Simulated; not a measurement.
**ScOF: stable or not**

The cell was found from a structure generator's guess, not taken from experiment.

These are results of DFT PBE, scalar-relativistic, plane waves, PAW, not measurements. Plane waves to 420 eV, a 6×6×6 mesh through Γ for the 6-atom cell and 0.02 eV Gaussian smearing; no spin polarisation.

Space group Cmme (No. 67). a = 5.276 Å, b = 5.458 Å, c = 5.088 Å, α = 90.00°, β = 90.00°, γ = 90.00°
| atom | site | symmetry | x | y | z |
| --- | --- | --- | --- | --- | --- |
| Sc | 4g | mm2 | 0.5000 | 0.2500 | 0.6840 |
| O | 4b | 222 | 0.7500 | 0.0000 | 0.5000 |
| F | 4e | .2/m. | 0.2500 | 0.2500 | 0.0000 |

Energies over the elements count from the elements' standard structures at the same level (F₂, O₂ as molecules), with no fitted energy shifts.

Task: These tests were run: energy against the elements; phonons on a 2×2×1 q mesh. What do they show?

Result:

```
                       test                            result
energy against the elements                    −3.709 eV/atom
  phonons on a 2×2×1 q mesh  imaginary modes down to 90i cm⁻¹
```

It fails one test: phonons on a 2×2×1 q mesh. So it isn't even a local minimum.

The run for the phonons used a 6×6×6 k mesh.

Wall time of the runs, where recorded: PBE single point (6 atoms), 0.82 s; PBE cell relaxation (6 atoms), 4.6 s; PBE phonon run, 2.6 min. They ran on 4 threads of AMD EPYC 7R43 (Zen 3). The times give a sense of scale, and aren't a controlled comparison. The hosts were shared with other jobs. The program was a development build.
